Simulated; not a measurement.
PdPt₃Se₈ (P-3m1) at 2 levels of theory

One geometry, relaxed with PBE; plane waves with PAW potentials, scalar-relativistic. No spin polarisation. Gaps are the least over mesh and band path; pressure is positive in compression.

```cif
data_structure
_symmetry_space_group_name_H-M 'P-3m1'
_symmetry_Int_Tables_number 164
_cell_length_a 7.5010
_cell_length_b 7.5010
_cell_length_c 6.2824
_cell_angle_alpha 90.000
_cell_angle_beta 90.000
_cell_angle_gamma 120.000
_cell_volume 306.12
loop_
_atom_site_label
_atom_site_type_symbol
_atom_site_symmetry_multiplicity
_atom_site_Wyckoff_symbol
_atom_site_fract_x
_atom_site_fract_y
_atom_site_fract_z
_atom_site_occupancy
Pd1 Pd 1 a 0.00000 0.00000 0.00000 1
Pt1 Pt 3 e 0.00000 0.50000 0.00000 1
Se1 Se 2 d 0.33333 0.66667 0.79170 1
Se2 Se 6 i 0.33421 0.16710 0.79210 1
```

| level | cutoff (eV) | k mesh | gap (eV) | pressure (GPa) |
| --- | --- | --- | --- | --- |
| PBE | 420 | 6×6×6 | 0.47 | 0.0 |

Problem. What comes out on the same cell with LDA?

Solution.
```json
{"level": "LDA", "cutoff (eV)": "420", "k mesh": "6×6×6", "gap (eV)": "0.38", "pressure (GPa)": "-5.6"}
```

Spin-orbit coupling matters for the bands of heavy elements and is left out. The cell holds layers, chains or molecules and no dispersion correction was added, so their binding is poorly described.

It was reached by relaxing an invented guess, and it needn't be the stable form of this composition.

Wall time of the runs with 12 atoms in the input, where recorded: LDA single point, 6.2 min; PBE single point, 6.6 min; PBE cell relaxation, 14 min. They ran on one thread of AMD EPYC 7R43 (Zen 3). Launch command: `dft run input.yaml --threads 1 --pin off --max-ram 2560MiB --backend cpu --events-out ev --progress --plain --runs-dir out`. This isn't a like-for-like benchmark. The hosts were shared, so the times are rough. The program was a development build.
